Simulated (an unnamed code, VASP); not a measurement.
LiSe: VASP beside the unnamed code

```
CELL_PARAMETERS angstrom
3.31348 0.00000 0.00000
0.00000 3.31348 0.00000
0.00000 0.00000 31.26513
ATOMIC_POSITIONS crystal
Li 0.00000 0.00000 0.47977
Li 0.50000 0.50000 0.47977
Se 0.00000 0.50000 0.53946
Se 0.50000 0.00000 0.42008
```

The cell was built by a generator and needn't be a form met in nature.

Alike in both runs: functional PBE; dispersion D3(BJ); k mesh 12 × 12 × 1; occupations gaussian, width 0.1 eV; no spin polarisation.

The unnamed code relaxed the structure, and its values are those at the end. VASP's run is a single point on that final structure, the one shown.

|  | VASP | unnamed code |
| --- | --- | --- |
| version | VASP 6.6.1 | unnamed code |
| potentials or method | VASP PAW PBE potentials, release 64 (Li_sv, Se) | scalar-relativistic, plane waves, PAW |
| plane-wave cutoff (eV) | 520 | 420 |
| valence electrons in the cell | 18 | 38 |

|  | VASP | unnamed code | unnamed code less VASP |
| --- | --- | --- | --- |
| gap on the k mesh at the Fermi level (eV) | none | none | - |
| rms of the force components (eV/Å) | 0.006 | 0.000 | -0.0057 |
| work function, face that differs most (eV) | 5.97 | 5.97 | +0.004 |

A gap of «none» marks a metal or a gap that the smearing closes. The two sets of potentials don't hold the same shells in valence. The unnamed code warned: «slab_cell_height_set».
